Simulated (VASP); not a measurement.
Here is a VASP 6.6.1 calculation.

The input INCAR:

```
SYSTEM = Mg2ZnO3
ALGO     = Fast           ! electronic algorithm
EDIFF    = 1E-4           ! SCF threshold, eV
EDIFFG   = -0.08          ! ionic threshold
ENCUT    = 520            ! plane-wave cutoff, eV
GGA      = PE             ! functional
IBRION   = 2              ! ionic algorithm
ISIF     = 3              ! what is computed and relaxed
ISMEAR   = 0              ! smearing method
LASPH    = .True.         ! aspherical terms in the spheres
LCHARG   = .False.        ! write CHGCAR
LREAL    = Auto         
LWAVE    = .False.        ! write WAVECAR
NELM     = 60             ! most SCF steps
NSW      = 24             ! ionic steps
PREC     = Normal         ! precision mode
SIGMA    = 0.15           ! smearing width, eV
```

Contents of KPOINTS:

```
k-points
0
Gamma
  3 3 3
  0 0 0
```

Contents of POSCAR:

```
Mg2ZnO3
1.0
    4.9000000000     -2.8300000000      0.0000000000
    4.9000000000      2.8300000000      0.0000000000
    0.0000000000      0.0000000000      5.2000000000
Mg Zn O
4 2 6
Direct
    0.8350000000      0.5050000000      0.5000000000
    0.5050000000      0.8350000000      0.0000000000
    0.1650000000      0.4950000000      0.0000000000
    0.4950000000      0.1650000000      0.5000000000
    0.1680000000      0.8320000000      0.4950000000
    0.8320000000      0.1680000000      0.9950000000
    0.4850000000      0.8350000000      0.3900000000
    0.1650000000      0.5150000000      0.3900000000
    0.8550000000      0.1450000000      0.3700000000
    0.8350000000      0.4850000000      0.8900000000
    0.5150000000      0.1650000000      0.8900000000
    0.1450000000      0.8550000000      0.8700000000
```

Potentials or basis: VASP PAW PBE potentials, release 64 (Mg, Zn, O).

The run is started by

```sh
$ cat potpaw_PBE.64/Mg/POTCAR potpaw_PBE.64/Zn/POTCAR potpaw_PBE.64/O/POTCAR > POTCAR
$ mpirun -np 1 vasp_std > vasp.out
```

Q: What does it give for the relaxed cell?

A: a = 5.694 Å, b = 5.694 Å, c = 5.216 Å, α = 90.00°, β = 90.00°, γ = 60.08°.

Q: Estimate the space group after relaxing (to 0.05 Å).

A: Cmc2_1 (No. 36).

Q: Estimate the band gap on the k mesh.

A: 2.50 eV, direct.

Step by step:
```csv
step,energy change (eV),largest force (eV/Å),pressure (GPa),volume (Å³)
1,0.0000,2.4061,4.97,144.22
2,-0.7870,0.5778,-4.29,152.14
3,-0.7895,0.6636,-3.26,151.56
4,-0.8886,0.1442,-0.22,146.78
5,-0.8885,0.1271,0.94,146.39
6,-0.8887,0.1450,-0.23,146.64
7,-0.8886,0.1327,0.15,146.51
8,-0.8934,0.0635,-0.13,146.58
```

Caveat: the k mesh is coarse (spacing up to 0.43 Å⁻¹), so the values aren't converged.

Run time: the PBE cell relaxation behind this (12 atoms in its input) needed 94 s of wall time on one MPI rank of AMD EPYC 9R14 (Zen 4). The host was shared, so the time is rough.
